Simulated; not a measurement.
# Ligand exchange: BH2I + C3H8S → BH2(SH) + C3H7I

Species: BH2I `BI`, singlet; C3H8S (1-propanethiol) `CCCS`, singlet; BH2(SH), singlet; C3H7I (1-iodopropane) `CCCI`, singlet. The partners trade I for SH: B–I and C–SH bonds give way to B–SH and C–I.

Shapes, held fixed at every level: PBE0-D4/def2-TZVP. Flexible molecules stand in one conformer, not always the lowest. Programs: an electronic-structure code. Electronic energies: no zero-point or thermal term.

(1) Estimate ΔE of this reaction.

Answers

(1) The highest level, CCSD(T)/def2-TZVPP, gives ΔE = -37.4 kJ/mol; the levels span -40.8 to -29.0. The column of differences is taken from that level and isn't an error. No measured value is set beside it here. For atoms past krypton def2 sets carry core potentials with scalar relativity. Outer-core shells of I are correlated in most correlated rows, in sets that cover them unevenly. Core time is wall time times threads, on shared x86 and Arm servers, and rough.

| level | kind | ΔE (kJ/mol) | less CCSD(T)/def2-TZVPP | core time (sum over the molecules) |
| --- | --- | --- | --- | --- |
| HF/def2-TZVPP | Hartree–Fock | -29.0 | +8.4 | – |
| PBE-D4/def2-TZVPP | GGA | -40.8 | -3.4 | 25 s |
| B3LYP-D4/def2-TZVPP | global hybrid | -40.4 | -3.0 | 43 s |
| PBE0-D4/def2-TZVPP | global hybrid | -37.5 | -0.1 | 27 s |
| B2PLYP/def2-TZVPP | double hybrid | -38.9 | -1.5 | 53 s |
| MP2/def2-TZVPP | perturbation theory | -37.5 | -0.1 | – |
| CCSD(T)/def2-TZVPP | coupled cluster or CI | -37.4 | 0.0 | 16 min |

Cost: 24 timed runs behind this (inputs of 4 to 12 atoms) took 0.55 s to 3 min of wall time each (median 2.3 s), on 1 to 4 threads of various AMD EPYC, Arm Neoverse and Intel Xeon processors. The hosts were shared with other jobs. The program was a development build.
